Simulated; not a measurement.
# An added Mg started as a split pair with a Pb atom in rocksalt PbS, 65 atoms, charge +2

All numbers come from an electronic-structure code (PAW, plane waves, no spin–orbit coupling) at the single k point (¼, ¼, ¼) without its symmetry partners. The atoms were relaxed with PBEsol in a fixed cell; other functionals are single points on those atoms unless said otherwise. The valence top and gap of the host come from its small cell on a dense mesh, with the band extrema sought between the mesh points, lined up by the mean potential, PBEsol gap 0.19 eV, r²SCAN gap 0.55 eV. The charge correction uses an assumed dielectric constant of 170.

Cell: a = 11.800 Å, b = 11.800 Å, c = 11.800 Å, α = 90.00°, β = 90.00°, γ = 90.00°.

Nearest atoms after relaxation, from the placed atom (for vacancies from the middle of the vacant sites): S at 2.46 Å, S at 2.46 Å, S at 2.46 Å, S at 2.48 Å, Pb at 3.00 Å, Pb at 3.00 Å, Pb at 3.01 Å, Pb at 3.01 Å.

Chemical potentials μ are those of reference phases of the elements at zero temperature by the same functional (the usual solids, diamond for C, grey Sn, and the molecules H2, N2, O2, F2, Cl2, Br2 and S8).

```
functional  E(defect) − E(host) − Σ nμ + q·E_VBM (eV)  monopole (eV)  alignment (eV)  formation energy at E_F = VBM (eV)  moment (μB)            wall time, shared host
    PBEsol                                      -0.90           0.04           -0.02                               -0.88  0 (no spin)  16 s on NVIDIA H100 (relaxation)
    r²SCAN                                      -0.90           0.04           -0.02                               -0.88  0 (no spin)              8.8 s on NVIDIA H100
```

**Question.** How does the monopole term follow by hand for this cubic cell?

**Answer.** q²·α·e²/(4πε₀)/(2εL) with the Madelung constant α = 2.837 and e²/4πε₀ = 14.40 eV·Å: 4 × 2.837 × 14.40 / (2 × 170 × 11.800) = 0.04 eV.

All elements are taken at their own reference at once; growth conditions shift these energies, within the limits that competing phases set.

One k point and a cell of this size can leave errors of several tenths of an eV in such numbers.
